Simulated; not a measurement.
# Notes on ZrHCl

```yaml
crystal:
  lattice:
    - [1.77168, 3.06864, 0.00000]
    - [-1.77168, 3.06864, 0.00000]
    - [-1.77168, 1.02288, 8.66775]
  atoms:
    - { symbol: H, position: [0.19800, 0.60400, 0.59400] }
    - { symbol: H, position: [0.80200, 0.39600, 0.40600] }
    - { symbol: Cl, position: [0.38930, 0.22140, 0.16790] }
    - { symbol: Cl, position: [0.61070, 0.77860, 0.83210] }
    - { symbol: Zr, position: [0.11723, 0.76554, 0.35169] }
    - { symbol: Zr, position: [0.88277, 0.23446, 0.64831] }
```

Level: PBE, no spin polarisation; 420 eV; 9×9×9 Γ-centred mesh; fermi-dirac occupations (width 0.1 eV); the program, fixed geometry.

(1) What is the formation energy?

(2) How is the charge shared?

(3) Which atom feels the largest force, and which way?

(4) What do density and ELF say about some of the short contacts?

(5) What happens at the Fermi level?

Origin: a known structure type with other elements, at an estimated volume, so it need not be a known compound. Caveats: many states at the Fermi level without spin polarisation, so a magnetic state may lie lower.

Results:

(1) -1.00 eV an atom against the elements' usual phases (free molecules for gases, crystals otherwise, with no correction for O₂ or N₂), so it is bound against them; other compounds may still compete. Relaxing would lower it.

(2) Bader charges in e: Zr +1.50, H -0.77, Cl -0.73. In the mean Zr gives up most and H takes most.

(3) The largest is on Zr5 (and as large on other atoms): 0.48 eV/Å, components (0.00, 0.00, -0.48). It makes 103° with the line to a nearest neighbour, H2 at 2.10 Å.

(4) H–Zr at 2.10 Å: least valence density 0.31 e/Å³ and ELF 0.19 there. Cl–Zr at 2.59 Å: least valence density 0.34 e/Å³ and ELF 0.15 there. Cl–H at 2.91 Å: least valence density 0.14 e/Å³ and ELF 0.17 there. Both are smooth PAW fields, read partly inside the augmentation spheres.

(5) It is a metal, with about 3.7 states/eV a cell as the mean within 0.25 eV of the Fermi level, mostly Zr d (90 %).

Cost: the run behind this (6 atoms in its input) took 70 s (wall time) on one thread (processor not recorded). The program was a development build.
